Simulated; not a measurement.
Below is a relaxed structure of Be₂S. The cell was found from a structure generator's guess, not taken from experiment.

Level of theory: DFT PBE, scalar-relativistic, plane waves, PAW. Cutoff 420 eV, Γ-centred mesh, Gaussian smearing, no spin polarisation.

```cif
data_structure
_symmetry_space_group_name_H-M 'P 1'
_symmetry_Int_Tables_number 1
_cell_length_a 5.3267
_cell_length_b 5.3267
_cell_length_c 5.3267
_cell_angle_alpha 134.549
_cell_angle_beta 134.549
_cell_angle_gamma 66.232
_cell_volume 75.57
loop_
_atom_site_label
_atom_site_type_symbol
_atom_site_fract_x
_atom_site_fract_y
_atom_site_fract_z
_atom_site_occupancy
Be1 Be 0.37500 0.96371 0.08871 1
Be2 Be 0.03629 0.12500 0.41129 1
Be3 Be 0.87500 0.28629 0.91129 1
Be4 Be 0.71371 0.62500 0.58871 1
S1 S 0.50000 0.50000 0.00000 1
S2 S 0.25000 0.75000 0.50000 1
```

The zero of energy is the elements' standard structures at the same level; no fitted shifts are applied.

**Question.** What space group does it have?

**Answer.** I-42d (No. 122). Conventional cell: a = 4.116 Å, c = 8.923 Å. Be has 2 S at 2.06 Å; around S lie 4 Be at 2.06 Å.

**Question.** How far does it lie from the elements in energy?

**Answer.** −0.064 eV/atom.

**Question.** Is it a metal?

**Answer.** No, the gap on the 12×12×12 mesh is 0.28 eV.

The last run used a 12×12×12 mesh for its 6-atom cell and Gaussian smearing of 0.01 eV. Kohn–Sham gaps at this level usually fall short of measured ones. The reference form of S is held partly by dispersion forces, which this level lacks. Small gaps are read on the mesh alone, and bands can cross between its points. A structure relaxed within its symmetry needn't be a true minimum. Another cell of the same search, in Pnma, lies 273 meV/atom lower, so this cell isn't the stable form at this level.

Run times: 3 of the runs behind this (PBE cell relaxation; inputs of 6 to 12 atoms) took 20 s to 4 min of wall time each, on one thread of Intel Xeon at 2.7 GHz. Launch command: `dft run input.yaml --threads 1 --pin off --max-ram 2560MiB --backend cpu --events-out ev --progress --plain --runs-dir out`. The hosts were shared with other jobs. The program was a development build.
